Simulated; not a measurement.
**Two states of VF3**

```yaml
crystal:
  lattice:
    - [4.26143, -0.03686, -0.05634]
    - [-0.03686, 4.30440, -0.02235]
    - [-0.05634, -0.02235, 4.27419]
  atoms:
    - { symbol: F, position: [0.50497, 0.51692, 0.99921] }
    - { symbol: F, position: [0.99159, 0.49781, 0.50382] }
    - { symbol: F, position: [0.48701, 0.00637, 0.49283] }
    - { symbol: V, position: [0.48297, 0.49767, 0.50388] }
```

Single point with r2SCAN, with U_eff = 1.82 eV on V d, V = 0.25 eV between V d and F p within 2.513 Å (all-electron-ortho-atomic projectors). Cutoff 500 eV, PAW datasets, 4×4×4 Γ-centred k mesh, tetrahedron filling.

State A: no moments (collinear spin). State B: V4 up (collinear spin).

**Question.** Compare the two self-consistent states.

**Answer.** State B is lower by 600.3 meV an atom at zero smearing.

```csv
state,free energy (meV/atom),largest moment in a small sphere (μB),net moment (μB/cell),gap on mesh (eV),pressure (GPa),largest force (eV/Å)
A,600.3,0.00,0.00,metal,-18.8,0.35
B,0.0,1.68,2.00,1.71,-17.3,0.30
```

Origin: a cell with a point defect, so it need not be a known compound. Caveats: empty levels are not fully converged; the exchange-correlation potential is rough where the density is thin; atoms or cell far from equilibrium; forces and stress under tetrahedra may miss the slope of the energy; the input typed no starting moments; the k mesh is coarse if the cell is a metal.

Of two timed runs behind this (inputs of 4 atoms), the shorter took 38 s of wall time and the longer 49 s, on one thread (processor not recorded). The program was a development build.
